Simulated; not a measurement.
Crystal: NiO.

```
Ni O
1.0
     2.78306    0.00000    0.00000
    -1.39153    2.41020    0.00000
     0.00000    0.00000    2.71613
Ni O
1 1
Direct
  0.00000 0.00000 0.00000
  0.66667 0.33333 0.50000
```

Measurements of this composition are mostly on another form, of space group No. 225.

Program: an electronic-structure code. Alike in all runs: task single point; potentials or basis built-in PAW; cell as given; k mesh 8 × 8 × 7; smearing gaussian 0.05 eV.

**Question.** Order these runs on this cell by their pressure, lowest first.
A. level LDA+U; spin collinear, program default start; U Ni d U = 7 eV; cutoff (eV) 420
B. level r2SCAN+U; spin collinear, ferromagnetic start; U Ni d U = 2 eV; fixed moment (μB) 4; cutoff (eV) 500
C. level r2SCAN+U; spin collinear, program default start; U Ni d U = 3 eV; cutoff (eV) 500

**Answer.** A (-1.5 GPa), C (9.6 GPa), B (54.1 GPa).

Caveats: the magnetic or orbital state may not be the lowest; a cell with one magnetic atom can't hold antiferromagnetic order, which such compounds often take; the PAW data sets come from PBE, with cores solved anew for the run's functional, which leaves a small shift of forces and pressure; the pressure on the cell as given is tens of GPa (some runs); the total moment is fixed, so each spin has its own Fermi level (some runs).

Wall time of the runs with 2 atoms in the input: LDA+U single point, 21 s; r2SCAN+U single point (2 runs), 41 s to 2 min each. They ran on 2 threads of Arm Neoverse V2. The times give a sense of scale, and aren't a controlled comparison. The hosts were shared, so the times are rough. The program was a development build.
